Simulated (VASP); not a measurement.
# CdSe: self-consistent run

CdSe, Imm2 (no. 44), 2 atoms in the cell. R2SCAN; PAW potentials Cd, Se (PBE set).

The cell is changed on purpose: last atom moved by 0.04 Å along z, cell strained by +1.0% along z.

What the run is for: all.

## Input

INCAR:
```
SYSTEM = CdSe
METAGGA = R2SCAN
ISMEAR = 0
SIGMA = 0.03
LWAVE = .False.
LCHARG = .False.
ISIF = 2
PREC = Accurate
LASPH = .True.
LREAL = .False.
ALGO = Normal
EDIFF = 1E-7
NELM = 120
GGA_COMPAT = .False.
ENCUT = 720
EFERMI = MIDGAP
LMIXTAU = .True.
KPAR = 2
NBANDS = 29
```

KPOINTS:
```
Automatic mesh
0
Gamma
  12 12 12
  0 0 0
```

POSCAR:
```
CdSe
1.0
    0.0000000000      3.0702711986      3.1009739106
    3.0702711986      0.0000000000      3.1009739106
    3.0702711986      3.0702711986      0.0000000000
Cd Se
1 1
Direct
    0.0000000000      0.0000000000      0.0000000000
    0.2565140800      0.2565140800      0.2434859200
```

Commands:
```
cat potpaw_PBE.64/Cd/POTCAR potpaw_PBE.64/Se/POTCAR > POTCAR
mpirun -np 2 vasp_std > vasp.out
```

## Result

- Pressure (GPa): -0.42
- Gap on the mesh (eV): 0.971
- Fermi level (eV): 0.858

Levels at the zone centre (eV from the valence top there):

| 1 | 2 | 3 |
|---|---|---|
| -0.044 | 0.000 | 0.971 |

The largest force is 0.179 eV/A.

VASP 6.6.1 took 1174 s on 2 cores (Intel Xeon Platinum 8488C (Sapphire Rapids)), a shared host.
